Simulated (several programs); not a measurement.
## Many methods on one cell: SnO2 (1T monolayer)

SnO2 as a 1T monolayer, relaxed with r2SCAN in the unnamed code, was computed with several methods. The sheet's in-plane cell has a = 3.189 Å, b = 3.189 Å (γ = 120.0°), and its outermost atoms lie 1.98 Å apart along the normal. Around Sn lie 6 O at 2.09 Å; around O lie 3 Sn at 2.09 Å. Simulation only: spin-unpolarised, and no claim that this is the phase found in nature.

```
CELL_PARAMETERS angstrom
3.18893 0.00000 0.00000
-1.59447 2.76170 0.00000
0.00000 0.00000 28.53365
ATOMIC_POSITIONS crystal
Sn 0.00000 0.00000 0.31542
O 0.33333 0.66667 0.35015
O 0.66667 0.33333 0.28068
```
Two periodic directions, a and b.

Gaps and times are for a single point on this cell. Times are rough, from shared hosts (Arm Neoverse N1), and each method has its own mesh and cell size. PM6 (MOPAC), PM7 (MOPAC), GFN1-xTB (tblite), GFN2-xTB (tblite) treat a cluster of cells at its zone centre, which samples few k points: where these miss a band edge, the gap comes out too large for that reason alone. Gaps from k meshes are read at a limited set of points (mesh, symmetry points, PBE's band edges), so each method's own least gap may be somewhat smaller. xTB and the PM methods were fitted mostly to molecules, and can miss a solid's gap by electronvolts. Minimal bases can be far off for gaps. Times of the plane-wave ladder aren't listed, since it ran on unlike processors and cards. GLLB-SC's gap includes the derivative discontinuity. d marks a direct gap, i an indirect one (no mark: not told apart), a dash a value that wasn't computed or didn't pass its checks.

```json
{"method": "PM7 (MOPAC)", "kind": "semi-empirical", "gap (eV)": "8.42", "atoms computed": "cluster", "processor time": "–"}
{"method": "PM6 (MOPAC)", "kind": "semi-empirical", "gap (eV)": "9.06", "atoms computed": "cluster", "processor time": "–"}
{"method": "GFN1-xTB (tblite)", "kind": "tight binding", "gap (eV)": "2.34", "atoms computed": "cluster", "processor time": "–"}
{"method": "GFN2-xTB (tblite)", "kind": "tight binding", "gap (eV)": "2.48", "atoms computed": "cluster", "processor time": "–"}
{"method": "light PBE (260 eV and a coarse mesh)", "kind": "light plane-wave", "gap (eV)": "2.81 i", "atoms computed": "3", "processor time": "3.7 s"}
{"method": "PBE/single zeta (GPAW)", "kind": "small basis", "gap (eV)": "2.39 i", "atoms computed": "3", "processor time": "–"}
{"method": "LDA", "kind": "semilocal", "gap (eV)": "2.75 i", "atoms computed": "3", "processor time": "–"}
{"method": "PBE+SOC", "kind": "semilocal", "gap (eV)": "2.88 i", "atoms computed": "3", "processor time": "–"}
{"method": "PBE", "kind": "semilocal", "gap (eV)": "2.87 i", "atoms computed": "3", "processor time": "–"}
{"method": "LC-ωPBE", "kind": "hybrid", "gap (eV)": "10.08 i", "atoms computed": "3", "processor time": "–"}
{"method": "Hartree-Fock", "kind": "exact exchange", "gap (eV)": "12.80 i", "atoms computed": "3", "processor time": "–"}
{"method": "HSE06", "kind": "hybrid", "gap (eV)": "4.46 i", "atoms computed": "3", "processor time": "–"}
{"method": "r2SCAN", "kind": "semilocal", "gap (eV)": "3.44 i", "atoms computed": "3", "processor time": "–"}
{"method": "PBE0", "kind": "hybrid", "gap (eV)": "5.21 i", "atoms computed": "3", "processor time": "–"}
{"method": "HSE06+SOC", "kind": "hybrid", "gap (eV)": "4.47 i", "atoms computed": "3", "processor time": "–"}
{"method": "GLLB-SC (GPAW)", "kind": "model potential", "gap (eV)": "5.46", "atoms computed": "3", "processor time": "–"}
```

Against HSE06 (4.46 eV) and with closed or daggered gaps left aside, the nearest gap at the points sampled is that of HSE06+SOC (+0.01 eV) and the farthest that of Hartree-Fock (+8.34 eV). HSE06 is only a yardstick of convenience: for gaps this wide it usually falls short of measured ones, so a larger value can be the better one.

Only the rows marked +SOC include spin-orbit coupling.
